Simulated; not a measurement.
Level of theory: DFT PBE, scalar-relativistic, plane waves, PAW. All cells share a 420 eV cutoff and Γ-centred k meshes spaced about 0.3 Å⁻¹ or finer (0.25 for metals, 2π included). No spin polarisation in the final relaxations.

Temperature and zero-point effects are left out. All come from trial cells, and lower structures may exist.

Problem. Order these relaxed structures of Zn4SeO3 by energy, lowest first, with the energy over the lowest of them.
A.

```
Zn Se O
1.0
     4.89227    0.00000    0.00000
     0.00000    4.89227    0.00000
     0.00000    0.00000    4.89227
Zn Se O
4 1 3
Direct
  0.27737 0.27737 0.27737
  0.27737 0.72263 0.72263
  0.72263 0.27737 0.72263
  0.72263 0.72263 0.27737
  0.00000 0.00000 0.00000
  0.50000 0.50000 0.00000
  0.50000 0.00000 0.50000
  0.00000 0.50000 0.50000
```

B.

```
Zn Se O
1.0
    -2.46657    2.46657    4.77602
     2.46657   -2.46657    4.77602
     2.46657    2.46657   -4.77602
Zn Se O
4 1 3
Direct
  0.14388 0.14388 0.56797
  0.57591 0.57591 0.43203
  0.42409 0.85612 0.00000
  0.85612 0.42409 0.00000
  0.00000 0.00000 0.00000
  0.50000 0.50000 0.00000
  0.25000 0.75000 0.50000
  0.75000 0.25000 0.50000
```

C.

```
Zn Se O
1.0
     3.45578    0.00000    0.00000
    -1.72789    2.99280    0.00000
     0.00000    0.00000   11.38049
Zn Se O
4 1 3
Direct
  0.66667 0.33333 0.10421
  0.66667 0.33333 0.54750
  0.00000 0.00000 0.32616
  0.00000 0.00000 0.76934
  0.00000 0.00000 0.99133
  0.66667 0.33333 0.27694
  0.66667 0.33333 0.72460
  0.00000 0.00000 0.50173
```

D.

```
Zn Se O
1.0
     6.93615    0.00000    0.00000
    -3.46808    6.00689    0.00000
     0.00000    0.00000    5.60618
Zn Se O
8 2 6
Cartesian
  0.0000 4.0046 2.5167
  1.5323 0.8847 2.0125
  3.4681 4.2376 2.0125
  5.4039 0.8847 2.0125
  3.4681 2.0023 5.3197
  0.0000 1.7693 4.8156
  1.9358 5.1222 4.8156
  -1.9358 5.1222 4.8156
  3.4681 2.0023 2.8623
  0.0000 4.0046 0.0592
  0.0000 1.9242 2.8192
  -1.8017 5.0448 2.8192
  1.8017 5.0448 2.8192
  1.6664 0.9621 0.0161
  3.4681 4.0827 0.0161
  5.2697 0.9621 0.0161
```

Solution. D (0 meV/atom), B (14 meV/atom), A (50 meV/atom), C (62 meV/atom). Forms: D Se and O ordered on wurtzite sites, P6_3mc; B Se and O ordered on zinc blende sites, I-42m; A Se and O ordered on zinc blende sites, P-43m; C Se and O ordered on wurtzite sites, P3m1. Counting O or Se atoms around Zn (for each partner element, those within 1.25 times its shortest distance or 1.15 times the sum of covalent radii, where it is the nearest in units of that sum or under 1.3): D has Zn 4; B has Zn 4; A has Zn 4; C has Zn 4.

The k mesh leaves some 4 meV/atom of noise in the energy of each metallic cell. With atoms moved at random, P6_3mc, I-42m and P-43m came back. Without a clear test, and held by symmetry: P3m1.

Some structure types and database cells were kept out of the candidates from the start, so a known form may be missing.

Run times: 8 of the runs behind this (PBE cell relaxation; inputs of 8 to 16 atoms) took 27 s to 6.5 min of wall time each (median 69 s), on one thread of Intel Xeon at 2.5 GHz (Skylake/Cascade Lake). Launch command: `dft run input.yaml --threads 1 --pin off --max-ram 2560MiB --backend cpu --events-out ev --progress --plain --runs-dir out`. The hosts were shared, and the program was a development build.
